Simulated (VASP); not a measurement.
# Ru (P6/mmm) in VASP: further runs

One crystal, Ru, is run at these levels: PBE; tasks: single point, relaxation of cell and atoms.

All numbers are computed with VASP 6.6.1; they aren't measurements. Logs are shortened: lines on timing, memory, paths and dates and some standing lists are left out, and cuts for length are marked.

## 1. Starting point

The structure is hexagonal, space group P6/mmm (No. 191). Conventional cell: a = 4.268 Å, b = 4.268 Å, c = 2.683 Å, α = 90.00°, β = 90.00°, γ = 120.00°. Ru (site symmetry -6m2) is surrounded by 11 Ru at 2.46 to 2.81 Å. Ru (site symmetry 6/mmm) is surrounded by 14 Ru at 2.68 to 2.81 Å.

The cell was built by a generator and needn't be a form met in nature.

## 2. Single point, PBE

Input file INCAR:

```
  ALGO = Fast
  EDIFF = 1E-7
  ENCUT = 520
  GGA = PE
  ISIF = 2
  ISMEAR = 0
  LASPH = T
  LCHARG = F
  LREAL = F
  LWAVE = F
  NBANDS = 28
  NELM = 100
  PREC = Accurate
  SIGMA = 0.1
```

Input file KPOINTS:

```
k-points
0
Gamma
  12 12 18
```

Input file POSCAR:

```
Ru
1.0
    4.2676119681      0.0000000000      0.0000000000
   -2.1338059841      3.6958603779      0.0000000000
    0.0000000000      0.0000000000      2.6833233190
Ru
3
Direct
    0.3333333333      0.6666666667      0.5000000000
    0.0000000000      0.0000000000      0.0000000000
    0.6666666667      0.3333333333      0.5000000000
```

Potentials or basis: VASP PAW PBE potentials, release 64 (Ru_pv).

Command:

```bash
cat potpaw_PBE.64/Ru_pv/POTCAR > POTCAR
mpirun -np 1 vasp_std > vasp.out
```

OUTCAR:

```text
EDIFF = 1E-7
   ENCUT = 520
   GGA = PE
   ISIF = 2
   ISMEAR = 0
   LASPH = T
   LREAL = F
   NELM = 100
   PREC = Accurate

 ion  position               nearest neighbor table
   1  0.333  0.667  0.500-   3 2.46   3 2.46   3 2.46   2 2.81   2 2.81   2 2.81   2 2.81   2 2.81
                             2 2.81
   2  0.000  0.000  0.000-   1 2.81   3 2.81   1 2.81   3 2.81   3 2.81   3 2.81   1 2.81   1 2.81
                             3 2.81   3 2.81   1 2.81   1 2.81
   3  0.667  0.333  0.500-   1 2.46   1 2.46   1 2.46   2 2.81   2 2.81   2 2.81   2 2.81   2 2.81
                             2 2.81

  LATTYP: Found a hexagonal cell.
 ALAT       =     4.2676119681
 C/A-ratio  =     0.6287645969

  Lattice vectors:

 A1 = (   4.2676119681,   0.0000000000,   0.0000000000)
 A2 = (  -2.1338059841,   3.6958603779,   0.0000000000)
 A3 = (   0.0000000000,   0.0000000000,   2.6833233190)

Analysis of symmetry for initial positions (statically):
=====================================================================
 Subroutine PRICEL returns:
 Original cell was already a primitive cell.

 Routine SETGRP: Setting up the symmetry group for a
 hexagonal supercell.

 Subroutine GETGRP returns: Found 24 space group operations
 (whereof 24 operations were pure point group operations)
 out of a pool of 24 trial point group operations.

The static configuration has the point symmetry D_6h.

Analysis of symmetry for dynamics (positions and initial velocities):
=====================================================================
 Subroutine PRICEL returns:
 Original cell was already a primitive cell.

 Routine SETGRP: Setting up the symmetry group for a
 hexagonal supercell.

 Subroutine GETGRP returns: Found 24 space group operations
 (whereof 24 operations were pure point group operations)
 out of a pool of 24 trial point group operations.

The dynamic configuration has the point symmetry D_6h.

 Subroutine INISYM returns: Found 24 space group operations
 (whereof 24 operations are pure point group operations),
 and found     1 'primitive' translations

----------------------------------------------------------------------------------------

                                     Primitive cell

  volume of cell :      42.3227

  direct lattice vectors                    reciprocal lattice vectors
     4.267611968  0.000000000  0.000000000     0.234323085  0.135286496  0.000000000
    -2.133805984  3.695860378  0.000000000     0.000000000  0.270572992  0.000000000
     0.000000000  0.000000000  2.683323319     0.000000000  0.000000000  0.372672198

  length of vectors
     4.267611968  4.267611968  2.683323319     0.270572992  0.270572992  0.372672198

  position of ions in fractional coordinates (direct lattice)
     0.333333333  0.666666667  0.500000000
     0.000000000  0.000000000  0.000000000
     0.666666667  0.333333333  0.500000000

  ion indices of the primitive-cell ions
   primitive index   ion index
                 1           1
                 2           2
                 3           3

----------------------------------------------------------------------------------------

 KPOINTS: k-points

Automatic generation of k-mesh.
 Grid dimensions read from file:
 generate k-points for:   12   12   18

 Generating k-lattice:

  Cartesian coordinates                     Fractional coordinates (reciprocal lattice)
     0.019526924  0.011273875  0.000000000     0.083333333 -0.000000000  0.000000000
     0.000000000  0.022547749  0.000000000     0.000000000  0.083333333  0.000000000
     0.000000000  0.000000000  0.020704011     0.000000000  0.000000000  0.055555556

  Length of vectors
     0.022547749  0.022547749  0.020704011

  Shift w.r.t. Gamma in fractional coordinates (k-lattice)
     0.000000000  0.000000000  0.000000000

 Subroutine IBZKPT returns following result:
 ===========================================

 Found    190 irreducible k-points:

 Following reciprocal coordinates:
            Coordinates               Weight
  0.000000  0.000000  0.000000      1.000000
[... 43 lines left out ...]
  ext. energy  EPLUGINS =         0.00000000
  ---------------------------------------------------
  free energy    TOTEN  =       -26.93712164 eV

  energy without entropy =      -26.91806517  energy(sigma->0) =      -26.92759340

 E-fermi :  12.3467     XC(G=0): -13.8648

 val. band max:       12.3460752914   @ k =   0.2500   0.0000   0.0556
 cond. band min:      12.3474272519   @ k =   0.1667   0.0000   0.1667
 fundamental gap:      0.0013519605
 Fermi energy:        12.3467443143

 k-point     1 :       0.0000    0.0000    0.0000
  band No.  band energies     occupation
      1     -31.2330      2.00000
      2     -31.2330      2.00000
      3     -30.8487      2.00000
      4     -30.8487      2.00000
      5     -30.5824      2.00000
      6     -30.3368      2.00000
[... 20 lines left out ...]
     27      21.5892      0.00000
     28      21.6445      0.00000

 k-point     2 :       0.0833   -0.0000    0.0000
  band No.  band energies     occupation
      1     -31.2508      2.00000
      2     -31.2360      2.00000
      3     -30.8270      2.00000
      4     -30.8226      2.00000
      5     -30.5774      2.00000
      6     -30.3395      2.00000
[... 20 lines left out ...]
     27      20.2324      0.00000
     28      22.0374      0.00000

 k-point     3 :       0.1667    0.0000    0.0000
  band No.  band energies     occupation
      1     -31.2924      2.00000
      2     -31.2345      2.00000
      3     -30.7739      2.00000
      4     -30.7579      2.00000
      5     -30.5630      2.00000
      6     -30.3759      2.00000
[... 20 lines left out ...]
     27      18.8762      0.00000
     28      22.1208      0.00000

 k-point     4 :       0.2500    0.0000    0.0000
  band No.  band energies     occupation
      1     -31.3389      2.00000
      2     -31.2119      2.00000
      3     -30.7092      2.00000
      4     -30.6816      2.00000
      5     -30.5404      2.00000
      6     -30.4779      2.00000
[... 578 lines left out ...]
     27      18.9871      0.00000
     28      22.1142      0.00000

 k-point    23 :       0.2500    0.0000    0.0556
  band No.  band energies     occupation
      1     -31.3350      2.00000
      2     -31.2088      2.00000
      3     -30.7073      2.00000
      4     -30.6844      2.00000
      5     -30.5523      2.00000
      6     -30.4837      2.00000
[... 20 lines left out ...]
     27      17.6902      0.00000
     28      22.2368      0.00000

 k-point    24 :       0.3333    0.0000    0.0556
  band No.  band energies     occupation
      1     -31.3739      2.00000
      2     -31.1585      2.00000
      3     -30.6517      2.00000
      4     -30.6467      2.00000
      5     -30.5716      2.00000
      6     -30.5203      2.00000
[... 20 lines left out ...]
     27      16.4548      0.00000
     28      22.3774      0.00000

 [... further k-points ...]

------------------------ aborting loop because EDIFF is reached ----------------------------------------

  FORCE on cell =-STRESS in cart. coord.  units (eV):
  Direction    XX          YY          ZZ          XY          YZ          ZX
  --------------------------------------------------------------------------------------
  -------------------------------------------------------------------------------------
  Total        0.0098343      0.0098343     -0.0350607     -0.0000000      0.0000000      0.0000000
  in kB        0.3722897      0.3722897     -1.3272657     -0.0000000      0.0000000      0.0000000
  external PRESSURE =      -0.1942288 kB  Pullay stress =       0.0000000 kB

 VOLUME and BASIS-vectors are now :
 -----------------------------------------------------------------------------
  energy-cutoff  :      520.00
  volume of cell :       42.32
      direct lattice vectors                 reciprocal lattice vectors
     4.267611968  0.000000000  0.000000000     0.234323085  0.135286496  0.000000000
    -2.133805984  3.695860378  0.000000000     0.000000000  0.270572992  0.000000000
     0.000000000  0.000000000  2.683323319     0.000000000  0.000000000  0.372672198

 POSITION                                       TOTAL-FORCE (eV/Angst)
 -----------------------------------------------------------------------------------
     -0.00000      2.46391      1.34166        -0.000000      0.000000      0.000000
      0.00000      0.00000      0.00000         0.000000      0.000000      0.000000
      2.13381      1.23195      1.34166         0.000000     -0.000000     -0.000000
 -----------------------------------------------------------------------------------
    total drift:                               -0.000000      0.000000      0.000000

  FREE ENERGIE OF THE ION-ELECTRON SYSTEM (eV)
  ---------------------------------------------------
  free  energy   TOTEN  =       -26.9371216359 eV

  energy  without entropy=      -26.9180651673  energy(sigma->0) =      -26.92759340
```

It took 1.8 min on 1 thread of Intel Xeon Platinum 8488C (Sapphire Rapids), shared host; peak memory 0.27 GiB.

What came out:

- Free energy: -26.9371 eV
- Pressure: 0.0 GPa
- Band gap on the k mesh: none (metal or under the smearing width)

## 3. Single point, PBE

This run uses another cell than the first one: it holds 8 atoms, not 3.

Input file INCAR:

```
SYSTEM = Ru
PREC = Accurate
ENCUT = 520
EDIFF = 1E-7
ISMEAR = 0
SIGMA = 0.1
LREAL = .False.
LASPH = .True.
NELM = 100
ALGO = Normal
ISIF = 2
LWAVE = .False.
LCHARG = .False.
GGA = PE
NBANDS = 66
```

Input file KPOINTS:

```
Automatic mesh
0
Gamma
  4 4 4
  0 0 0
```

Input file POSCAR:

```
Ru
1.0
   -3.1055068054      3.1055068054      3.1055068054
    3.1055068054     -3.1055068054      3.1055068054
    3.1055068054      3.1055068054     -3.1055068054
Ru
8
Direct
    0.2060000000      0.2060000000      0.2060000000
    0.5000000000      0.0000000000      0.2940000000
    0.2940000000      0.5000000000      0.0000000000
    0.0000000000      0.2940000000      0.5000000000
    0.7940000000      0.7940000000      0.7940000000
    0.5000000000      0.0000000000      0.7060000000
    0.7060000000      0.5000000000      0.0000000000
    0.0000000000      0.7060000000      0.5000000000
```

Potentials or basis: VASP PAW PBE potentials, release 64 (Ru_pv).

Command:

```bash
cat potpaw_PBE.64/Ru_pv/POTCAR > POTCAR
mpirun -np 1 vasp_std > vasp.out
```

Wall time 40 s (1 thread of Intel Xeon Platinum 8559C (Emerald Rapids), shared host); peak memory 0.24 GiB.

It converged, with:

```yaml
Free_energy: -61.0446 eV
Pressure: 57.2 GPa
Largest_force: 2.450 eV/Å
Band_gap_on_the_k_mesh: none (metal or under the smearing width)
```

Forces in eV/Å, atoms in the order of the input:
```
Ru   1.414  1.414  1.414
Ru  -1.414 -1.414  1.414
Ru   1.414 -1.414 -1.414
Ru  -1.414  1.414 -1.414
Ru  -1.414 -1.414 -1.414
Ru   1.414  1.414 -1.414
Ru  -1.414  1.414  1.414
Ru   1.414 -1.414  1.414
```

Levels at points of the mesh, in eV from the Fermi level:
```csv
k point,band 52,band 53,band 54,band 55,band 56,band 57,band 58,band 59,band 60,band 61
"(0.00, 0.00, 0.00)",-0.28,-0.28,-0.28,-0.04,-0.04,0.32,0.32,0.32,0.90,0.90
"(0.50, 0.00, 0.00)",-1.67,-1.02,-1.02,-0.07,-0.07,0.15,0.15,0.75,0.75,1.07
"(0.50, 0.50, 0.50)",-2.26,-2.26,-1.61,-0.46,-0.46,-0.46,0.25,0.25,0.25,1.56
```

Caveat: the pressure on the cell as given is tens of GPa; forces of over 1 eV/Å show positions far from the minimum, so gaps and moduli don't describe the material at rest.

## 4. Single point, PBE

This run uses another cell than the first one: it holds 8 atoms, not 3.

Input file INCAR:

```
SYSTEM = Ru
PREC = Accurate
ENCUT = 520
EDIFF = 1E-6
ISMEAR = 0
SIGMA = 0.1
LREAL = .FALSE.
LASPH = .TRUE.
NELM = 100
ALGO = Normal
ISIF = 2
LWAVE = .FALSE.
LCHARG = .TRUE.
GGA = PE
LELF = .TRUE.
LVHAR = .TRUE.
NBANDS = 66
```

Input file KPOINTS:

```
regular mesh
0
G
  4 4 4
  0 0 0
```

Input file POSCAR:

```
Ru
1.0
   -3.2712154567      3.2712154567      3.2712154567
    3.2712154567     -3.2712154567      3.2712154567
    3.2712154567      3.2712154567     -3.2712154567
Ru
8
Direct
    0.2303190602      0.2303190602      0.2303190602
    0.5000000000      0.0000000000      0.2696809398
    0.2696809398      0.5000000000      0.0000000000
    0.0000000000      0.2696809398      0.5000000000
    0.7696809398      0.7696809398      0.7696809398
    0.5000000000      0.0000000000      0.7303190602
    0.7303190602      0.5000000000      0.0000000000
    0.0000000000      0.7303190602      0.5000000000
```

Command:

```bash
cat potpaw_PBE.64/Ru_pv/POTCAR > POTCAR
mpirun -np 1 vasp_std > vasp.out
```

It took 49 s on 1 thread of Intel Xeon Platinum 8559C (Emerald Rapids), shared host; peak memory 0.26 GiB.

Results (log left out):

```
Free energy            : -65.0393 eV
Pressure               : 0.7 GPa
Largest force          : 0.005 eV/Å
Band gap on the k mesh : none (metal or under the smearing width)
```

Forces in eV/Å, atoms in the order of the input:
```
Ru  -0.003 -0.003 -0.003
Ru   0.003  0.003 -0.003
Ru  -0.003  0.003  0.003
Ru   0.003 -0.003  0.003
Ru   0.003  0.003  0.003
Ru  -0.003 -0.003  0.003
Ru   0.003 -0.003 -0.003
Ru  -0.003  0.003 -0.003
```

Levels at points of the mesh, in eV from the Fermi level:
| k point | band 52 | band 53 | band 54 | band 55 | band 56 | band 57 | band 58 | band 59 | band 60 | band 61 |
| --- | --- | --- | --- | --- | --- | --- | --- | --- | --- | --- |
| (0.00, 0.00, 0.00) | -0.15 | -0.15 | -0.15 | 0.30 | 0.30 | 0.38 | 0.38 | 0.38 | 0.72 | 0.72 |
| (0.50, 0.00, 0.00) | -0.96 | -0.36 | -0.36 | -0.26 | -0.26 | 0.20 | 0.20 | 0.78 | 0.78 | 1.53 |
| (0.50, 0.50, 0.50) | -1.42 | -1.42 | -1.22 | -0.28 | -0.28 | -0.28 | -0.21 | -0.21 | -0.21 | 1.79 |

## 5. Relaxation of cell and atoms, PBE

This run uses another cell than the first one: it holds 8 atoms, not 3.

Input file INCAR:

```
SYSTEM = Ru
PREC = Accurate ; ENCUT = 600
EDIFF = 1E-7 ; ISMEAR = 0
SIGMA = 0.1 ; LREAL = .False.
LASPH = .True. ; NELM = 100
ALGO = Normal ; ISIF = 3
LWAVE = .False. ; LCHARG = .False.
GGA = PE ; IBRION = 2
NSW = 90 ; EDIFFG = -0.04
```

Input file KPOINTS:

```
regular mesh
0
Gamma
  4 4 4
  0 0 0
```

Input file POSCAR:

```
Ru
1.0
   -3.1055068054      3.1055068054      3.1055068054
    3.1055068054     -3.1055068054      3.1055068054
    3.1055068054      3.1055068054     -3.1055068054
Ru
8
Direct
    0.2060000000      0.2060000000      0.2060000000
    0.5000000000      0.0000000000      0.2940000000
    0.2940000000      0.5000000000      0.0000000000
    0.0000000000      0.2940000000      0.5000000000
    0.7940000000      0.7940000000      0.7940000000
    0.5000000000      0.0000000000      0.7060000000
    0.7060000000      0.5000000000      0.0000000000
    0.0000000000      0.7060000000      0.5000000000
```

Command:

```bash
cat potpaw_PBE.64/Ru_pv/POTCAR > POTCAR
mpirun -np 1 vasp_std > vasp.out
```

Wall time 12 min (1 thread of Intel Xeon Platinum 8559C (Emerald Rapids), shared host); peak memory 0.36 GiB.

The run converged. Its results:

```
Free energy                            : -65.0223 eV
Relaxed volume                         : 17.59 Å³/atom
Relaxed cell                           : a = 5.675 Å, b = 5.675 Å, c = 5.675 Å, α = 109.47°, β = 109.47°, γ = 109.47°
Space group after relaxing (to 0.05 Å) : Ia-3 (No. 206)
Energy gained by relaxing              : 497.1 meV/atom
Ionic steps                            : 15
Pressure after relaxing                : 0.0 GPa
Largest force after relaxing           : 0.004 eV/Å
Band gap on the k mesh                 : none (metal or under the smearing width)
```

Forces on the atoms (eV/Å):
```
Ru   0.002  0.002  0.002
Ru  -0.002 -0.002  0.002
Ru   0.002 -0.002 -0.002
Ru  -0.002  0.002 -0.002
Ru  -0.002 -0.002 -0.002
Ru   0.002  0.002 -0.002
Ru  -0.002  0.002  0.002
Ru   0.002 -0.002  0.002
```

The path:
| step | energy change (eV) | largest force (eV/Å) | pressure (GPa) | volume (Å³) |
| --- | --- | --- | --- | --- |
| 1 | 0.0000 | 2.4494 | 57.21 | 119.80 |
| 2 | 10.6224 | 0.6345 | -28.20 | 238.49 |
| 3 | -3.7286 | 0.0457 | -8.33 | 149.84 |
| 4 | -3.8928 | 0.1384 | -2.88 | 145.16 |
| 5 | -3.9089 | 0.2282 | -0.24 | 143.19 |
| 6 | -3.9081 | 0.2048 | -0.92 | 143.69 |
| 7 | -3.9219 | 0.2366 | 1.11 | 141.87 |
| 8 | -3.9222 | 0.2414 | 1.45 | 141.57 |
| 9 | -3.9306 | 0.2201 | 1.34 | 141.47 |
| 10 | -3.9513 | 0.1589 | 1.07 | 141.16 |
| 11 | -3.9730 | 0.0536 | 0.76 | 140.55 |
| 12 | -3.9756 | 0.0239 | 0.73 | 140.30 |
| 13 | -3.9759 | 0.0124 | 0.72 | 140.18 |
| 14 | -3.9761 | 0.0042 | -0.64 | 141.21 |
| 15 | -3.9771 | 0.0039 | 0.00 | 140.72 |

Final structure:
```yaml
crystal:
  lattice:
    - [-3.27667, 3.27667, 3.27667]
    - [3.27667, -3.27667, 3.27667]
    - [3.27667, 3.27667, -3.27667]
  atoms:
    - { symbol: Ru, position: [0.22820, 0.22820, 0.22820] }
    - { symbol: Ru, position: [0.50000, 0.00000, 0.27180] }
    - { symbol: Ru, position: [0.27180, 0.50000, 0.00000] }
    - { symbol: Ru, position: [0.00000, 0.27180, 0.50000] }
    - { symbol: Ru, position: [0.77180, 0.77180, 0.77180] }
    - { symbol: Ru, position: [0.50000, 0.00000, 0.72820] }
    - { symbol: Ru, position: [0.72820, 0.50000, 0.00000] }
    - { symbol: Ru, position: [0.00000, 0.72820, 0.50000] }
```

Levels at points of the mesh, in eV from the Fermi level:
```tsv
k point	band 53	band 54	band 55	band 56	band 57	band 58	band 59	band 60
(0.00, 0.00, 0.00)	-0.17	-0.17	0.27	0.27	0.40	0.40	0.40	0.68
(0.50, 0.00, 0.00)	-0.38	-0.38	-0.24	-0.24	0.19	0.19	0.77	0.77
(0.50, 0.50, 0.50)	-1.50	-1.19	-0.23	-0.23	-0.23	-0.18	-0.18	-0.18
```

Caveat: the volume moved by over 15 % at a fixed basis, so the end points are rough.

## 6. The runs side by side

| task | cell | k mesh | cutoff (eV) | gap on the mesh (eV) | pressure (GPa) | largest force (eV/Å) |
| --- | --- | --- | --- | --- | --- | --- |
| single point | P6/mmm, 14.11 Å³/atom | 12 × 12 × 18 | 520 | none | 0.0 | - |
| single point | Ia-3, 14.98 Å³/atom | 4 × 4 × 4 | 520 | none | 57.2 | 2.45 |
| single point | Ia-3, 17.5 Å³/atom | 4 × 4 × 4 | 520 | none | 0.7 | 0.01 |
| relaxation of cell and atoms | relaxed | 4 × 4 × 4 | 600 | none | 0.0 | - |

Alike in all rows: level PBE; potentials or basis VASP PAW PBE potentials, release 64 (Ru_pv); no spin polarisation; smearing gaussian 0.1 eV.

Every run on the cell as given and a fine mesh finds a metal.

Caveats: the pressure on the cell as given is tens of GPa (some runs); forces of over 1 eV/Å show positions far from the minimum, so gaps and moduli don't describe the material at rest (some runs); the volume moved by over 15 % at a fixed basis, so the end points are rough (some runs).

Total energies depend on the potentials used, so only differences within one code and one set of settings carry meaning.
